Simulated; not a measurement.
## Co3W under strain: Electric field gradients

The cell is a COD entry, relaxed with PBE at fixed cell and then changed (z compressed by 1 %, ions relaxed).

```
Co W
1.0
     5.12000    0.00000    0.00000
    -2.56000    4.43405    0.00000
     0.00000    0.00000    4.07880
Co W
6 2
Direct
  0.83783 0.67566 0.25000
  0.16217 0.83783 0.75000
  0.32434 0.16217 0.25000
  0.16217 0.32434 0.75000
  0.83783 0.16217 0.25000
  0.67566 0.83783 0.75000
  0.33333 0.66667 0.25000
  0.66667 0.33333 0.75000
```

Atom numbers follow the list; atoms alike are taken as one site, whose name carries the number of the first.

The numbers come from a DFT calculation (PBE, plane waves and PAW, scalar-relativistic, collinear spin, 420 eV cutoff, Γ-centred 11×11×11 k-points, Fermi–Dirac smearing 0.05 eV). Start moments as typed (μB): 2 on each Co, none on the rest.

V_zz is the principal component of the electric field gradient with the largest magnitude, η = (V_xx − V_yy)/V_zz and C_Q = eQV_zz/h. ν_Q = 3|C_Q|/[2I(2I − 1)].

⁵⁹Co: I = 7/2, Q = 420.0 mb. Nuclear quadrupole moments: year-2017 set (Pyykkö).

```tsv
site	atoms (order as listed)	first shell	C_Q (MHz)	η	ν_Q (MHz)
Co	1, 2, 3, 4, 5, 6	8 Co at 2.49–2.63 Å, 4 W at 2.54–2.56 Å	-15.6	0.29	1.11
```

W has no stable isotope with a ground-state quadrupole moment in the table, so these sites are left out.

The run finds no gap above 0.1 eV (a metal, or nearly one), so the gradients can move by 10 % or more with the k-mesh. Without spin–orbit coupling the gradients at and beside W can be off by some per cent, at some sites by more. With these PAW files V_zz is typically within 2 to 3 % of all-electron values, but misses above 10 % occur on Co. The run lost most of its start moments on Co; a state with other moments may lie lower. The magnetic order is the one that the run reached from its start moments, not necessarily the measured one (the real compound may not order at all).

The run behind this (8 atoms in its input) took 2.4 min of wall time on one thread of Intel Xeon 6975P-C (Granite Rapids), with a peak memory of 1.5 GiB. The command was `dft run input.yaml --threads 1 --pin off --max-ram 3072MiB --backend cpu --events-out ev --progress --plain --runs-dir out`. The host was shared, so the time is rough. The program was a development build.
